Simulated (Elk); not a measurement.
**A metal with nuclear charge 39.41 (Y–Zr)**

In a virtual crystal each site holds one averaged atom with a fractional nuclear charge, a model of a random alloy or of doping without local disorder.

Elk 11.2.3 (with local patches), all-electron APW+lo, PBE, scalar-relativistic bands, R·Kmax = 7.5, lmax = 8, energies extrapolated to zero smearing, Fermi–Dirac smearing of 0.082 eV, spheres of 2.60 bohr, meshes bcc 14×14×14, fcc 13×13×13, hcp 13×13×7; all structures at 30.48 Å³/atom, hcp at c/a = 1.62. For eight real non-magnetic metals such differences agreed with a second LAPW code within 2 meV/atom on the same meshes, but the meshes themselves leave up to 10 meV/atom. N(EF) comes from the interpolated density of states. The volume was set, not relaxed.

```json
{"structure": "bcc", "E − E(bcc, no spin) (meV/atom)": "0.0", "N(EF), interpolated DOS (states/eV/atom)": "2.70"}
{"structure": "fcc", "E − E(bcc, no spin) (meV/atom)": "-132.1", "N(EF), interpolated DOS (states/eV/atom)": "?"}
{"structure": "hcp", "E − E(bcc, no spin) (meV/atom)": "-172.8", "N(EF), interpolated DOS (states/eV/atom)": "?"}
```

Problem. Give the missing entry: row "hcp", column "N(EF), interpolated DOS (states/eV/atom)".

Solution. 1.65.

Problem. Give the missing entry: row "fcc", column "N(EF), interpolated DOS (states/eV/atom)".

Solution. 1.70.

Cost: 3 timed runs behind this needed 11 to 25 s of wall time each, on one thread of Arm Neoverse V1. Launch command: `OMP_NUM_THREADS=1 elk`. The hosts were shared, so the times are rough.
